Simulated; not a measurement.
# Equation of state of gold, dhcp

All numbers below come from DFT, revPBE, plane waves (420 eV) with PAW, scalar-relativistic. (PAW data from PBE, frozen cores regenerated.)

The cell is scaled uniformly from the relaxed one, with fractional coordinates and shape fixed. Energies are extrapolated to zero smearing, pressures are those at the given smearing. Magnetic state: spin not included.

```csv
V (Å³/atom),E − E₀ (meV/atom),P (GPa)
16.157,139.6,23.52
16.891,56.1,13.47
17.626,12.8,5.84
18.360,0.0,0.08
19.095,10.1,-4.26
19.829,37.4,-7.51
20.563,77.6,-9.92
```

(1) Fit a third-order Birch-Murnaghan equation.

Results:

(1) V₀ = 18.37 Å³/atom, B₀ = 124 GPa, B₀′ = 6.1.

Timing: 7 timed runs behind this (revPBE equation of state; inputs of 4 atoms) needed 3.2 to 6.2 s of wall time each (median 3.8 s), on 2 threads of Arm Neoverse V2. The hosts were shared with other jobs. The program was a development build.
